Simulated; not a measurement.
Method: DFT PBE, scalar-relativistic, plane waves, PAW. All cells share a 420 eV cutoff and Γ-centred k meshes spaced at most about 0.3 Å⁻¹ (about 0.25 or finer for metals, 2π included). No spin polarisation.

Temperature and zero-point effects are left out.

Question: Order these relaxed structures of TaB3Mo2 by energy, lowest first, with the energy over the lowest of them.
1.

```xyz
6
Lattice="3.1811 0.0000 0.0000 -1.5905 2.7549 0.0000 0.0000 0.0000 7.8175" Properties=species:S:1:pos:R:3 pbc="T T T"
Ta    0.0000    0.0000    0.0000
B     1.5905    0.9183    1.3543
B     0.0000    1.8366    6.4632
B     0.0000    0.0000    3.9087
Mo    1.5905    0.9183    5.1921
Mo    0.0000    1.8366    2.6254
```

2.

```xyz
6
Lattice="5.1877 0.0000 0.0000 -2.5938 4.4926 0.0000 0.0000 0.0000 3.1601" Properties=species:S:1:pos:R:3 pbc="T T T"
Ta    0.0000    0.0000    0.0000
B     1.2969    2.2463    1.5800
B     2.5938    0.0000    1.5800
B    -1.2969    2.2463    1.5800
Mo    2.5938    1.4975    0.0000
Mo    0.0000    2.9951    0.0000
```

3.

```xyz
6
Lattice="2.2162 -5.5676 0.0000 2.2162 5.5676 0.0000 0.0000 0.0000 3.0515" Properties=species:S:1:pos:R:3 pbc="T T T"
Ta    2.2162    0.0000    0.0000
B     2.2162    1.8227    1.5258
B     2.2162   -1.8227    1.5258
B     0.0000    0.0000    0.0000
Mo    2.2162    3.4586    0.0000
Mo    2.2162   -3.4586    0.0000
```

Answer: 1 (0 meV/atom), 3 (650 meV/atom), 2 (662 meV/atom). Forms: cell 1 P-3m1; cell 3 Cmmm; cell 2 P6/mmm. Counting B atoms around Mo and Ta (those within 1.25 times the shortest such distance or 1.15 times the sum of covalent radii; a plus sign parts nearer from farther groups; the shortest distance is added where it is long for a bond): cell 1 has Ta 6, Mo 6; cell 3 has Ta 6, Mo 3+4; cell 2 has Ta 12 from 3.0 Å, Mo 6. All come from invented guesses. Shaken at random and relaxed again, cell 1 came back.

For metals, differences of a few meV/atom aren't resolved. Spin–orbit coupling, which can matter for Ta, is left out. Cells without such a test can be saddle points. Some candidate types were left out of the draw beforehand, so a known form may be missing.
